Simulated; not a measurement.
# LaPd₃: energy above relaxed cell and pressure against volume per atom

All results are calculated. Plane-wave density functional theory, PAW datasets, Gaussian smearing 0.05 eV: one cell in which all forces lie under 0.002 eV/angstrom; stress (xx yy zz yz xz xy) and pressure positive in compression; site moments are of spin alone; formation energy from the elements run alike, uncorrected.

Cell of the first row (space group Pm-3m, No. 221):
```
CELL_PARAMETERS angstrom
4.15080 0.00000 0.00000
0.00000 4.15080 0.00000
0.00000 0.00000 4.15080
ATOMIC_POSITIONS crystal
La 0.00000 0.00000 0.00000
Pd 0.00000 0.50000 0.50000
Pd 0.50000 0.50000 0.00000
Pd 0.50000 0.00000 0.50000
```

Settings of every row: paw set soft_2; functional PBE; spin treatment none; moment partition spheres; spin axis none; wave cutoff 420 eV; k mesh 8x8x8; SCF start atoms; lower state search light; symmetry use detected.

Atom first moment, atom hubbard u: 0 on all atoms.

| row | volume per atom (Å³) | energy above relaxed cell (meV per atom) | pressure (GPa) | formation energy (eV per atom) |
| --- | --- | --- | --- | --- |
| 1 | 17.878 | 21.82 | 7.11 | -0.776 |
| 2 | 18.162 | ? | ? | ? |
| 3 | 18.54 | 2.68 | 2.32 | -0.7951 |
| 4 | 18.919 | 0 | 0.00 | -0.7978 |
| 5 | 18.966 | 0.05 | -0.27 | -0.7978 |
| 6 | 19.084 | 0.49 | -0.93 | -0.7973 |
| 7 | 19.297 | 2.49 | -2.06 | -0.7953 |
| 8 | 19.675 | 9.54 | -3.87 | -0.7883 |
| 9 | 20.243 | 27.52 | -6.20 | -0.7703 |
| 10 | 20.81 | 53.04 | -8.15 | -0.7448 |

Question: what energy above relaxed cell and pressure should row 2 give?

Worked fit of energy above relaxed cell. Take u = (V_r/V)^(2/3) − 1 with V_r = 19.084 Å³ an atom, which is twice the finite (Eulerian) strain; such expansions in the strain, on which the Birch-Murnaghan equation of state is built, carry the rest volume and the bulk modulus. The shown rows have u = 0.04448, 0.01947, 0.00581, 0.00414, 0, -0.00737, -0.02013, -0.03854, -0.05609. Least squares give energy above relaxed cell = 0.494 − 166.93 × u + 14175.4 × u² + 8019 × u³ meV per atom; a parabola predicts inner rows, each left out in turn, worse (root mean square 0.23 against 0.0063 meV per atom). The rows lie off it by 0.00, 0.00, 0.00, 0.00, 0.00, 0.00, 0.01, 0.00, 0.00. Its lowest point lies at u = 0.0059, or V = 18.92 Å³ an atom, and the curvature there gives the bulk modulus at fixed shape and fractions, B = (4/9)(1 + u)² E″(u)/V = 109 GPa. The withheld row has u = 0.03356, so the fit gives 0.494 − 166.93 × (0.03356) + 14175.4 × (0.03356)² + 8019 × (0.03356)³ = 11.16 meV per atom.

The calculation gave 11.19 meV per atom. The fit lies 0.03 meV per atom (0.057 % of the column's range) below it; its largest miss of a shown row is 0.01 meV per atom.

Worked fit of pressure. Take u = (V_r/V)^(2/3) − 1 with V_r = 19.084 Å³ an atom, which is twice the finite (Eulerian) strain; such expansions in the strain, on which the Birch-Murnaghan equation of state is built, carry the rest volume and the bulk modulus. The shown rows have u = 0.04448, 0.01947, 0.00581, 0.00414, 0, -0.00737, -0.02013, -0.03854, -0.05609. Least squares give pressure = −0.929 + 156.32 × u + 524.1 × u² + 565 × u³ GPa; a parabola predicts inner rows, each left out in turn, worse (root mean square 0.017 against 0.0069 GPa). The rows lie off it by 0.00, 0.00, 0.00, 0.00, 0.00, -0.01, 0.00, 0.01, 0.00. The pressure vanishes at u = 0.0058, or V = 18.92 Å³ an atom, and there the bulk modulus at fixed shape and fractions is B = −V dP/dV = (2/3)(1 + u) dP/du = 109 GPa. The withheld row has u = 0.03356, so the fit gives −0.929 + 156.32 × (0.03356) + 524.1 × (0.03356)² + 565 × (0.03356)³ = 4.93 GPa.

The calculation gave 4.94 GPa. The fit lies 0.01 GPa (0.066 % of the column's range) below it, one unit of the last digit.

The other values of row 2: formation energy -0.7866 eV per atom.

Time and hardware: 10 timed runs behind this (PBE single point; inputs of 4 atoms) needed 4.8 to 7 s of wall time each (median 4.9 s), on 2 threads of Arm Neoverse N1. Launch command: `dft run input.yaml --threads 2 --pin off --max-ram 2662MiB --backend cpu --events-out ev --progress --plain --runs-dir out`. The hosts were shared, and the program was a development build.
